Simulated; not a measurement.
**Cs, fcc: geometry optimisation**

Computed with DFT, PBE, plane waves (420 eV) with PAW, scalar-relativistic.

k-point mesh 7×7×7, Fermi-Dirac smearing 0.1 eV, no spin polarisation. Cell and atoms relax.

Starting structure:

```
Cs
1.0
     0.00000    3.80811    3.80811
     3.80811    0.00000    3.80811
     3.80811    3.80811    0.00000
Cs
1
Direct
  0.00000 0.00000 0.00000
```

What cell does the relaxation end in?

Fm-3m with a = 7.752 Å; 116.48 Å³ per atom against 110.45 at the start (5.5 %).

How much energy does the relaxation gain?

2.3 meV per atom.

Timing: the PBE relaxation behind this needed 7.7 s of wall time on one thread of Intel Xeon Platinum 8259CL (Skylake/Cascade Lake). The host was shared with other jobs. The program was a development build.
